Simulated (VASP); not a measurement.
Write the native input for VASP 6.6.1 that does the following.

| Item | Value |
| --- | --- |
| Task | single point |
| Functional | PBE |
| Potentials or basis | VASP PAW PBE potentials, release 64 (W_sv, Te) |
| Cutoff | 520 eV |
| k mesh | 6 × 6 × 6 |
| Occupations | fermi-dirac, width 0.02 eV |
| Spin | no spin polarisation |
| Dipole correction | no |
| Further INCAR settings | ALGO = Fast; EDIFF = 1e-06; NBANDS = 20 |

The structure of Te2W lies in POSCAR:

```
Te2W
1.0
    0.0000000000      3.3109166788      3.3109166788
    3.3109166788      0.0000000000      3.3109166788
    3.3109166788      3.3109166788      0.0000000000
W Te
1 2
Direct
    0.0000000000      0.0000000000      0.0000000000
    0.2500000000      0.2500000000      0.2500000000
    0.7500000000      0.7500000000      0.7500000000
```

The cell was built by a generator and needn't be a form met in nature.

These files were run (other wordings do the same):

INCAR

```
SYSTEM = Te2W
ALGO = Fast
EDIFF = 1E-6
ENCUT = 520
GGA = PE
ISIF = 2
ISMEAR = -1
LASPH = .TRUE.
LCHARG = .TRUE.
LELF = .TRUE.
LREAL = .FALSE.
LVHAR = .TRUE.
LWAVE = .FALSE.
NBANDS = 20
NELM = 100
PREC = Accurate
SIGMA = 0.02
```

KPOINTS

```
k-points
0
G
  6 6 6
  0 0 0
```

Potentials or basis: VASP PAW PBE potentials, release 64 (W_sv, Te).

Command:

```console
$ cat potpaw_PBE.64/W_sv/POTCAR potpaw_PBE.64/Te/POTCAR > POTCAR
$ mpirun -np 1 vasp_std > vasp.out
```

It gave:

```json
{
 "Pressure": "1.1 GPa",
 "Band gap on the k mesh": "none (metal or under the smearing width)"
}
```

It took 41 s on 1 thread of Intel(R) Xeon(R) Platinum 8259CL CPU @ 2.50GHz (Skylake/Cascade Lake) (shared host), peak memory 0.21 GiB.
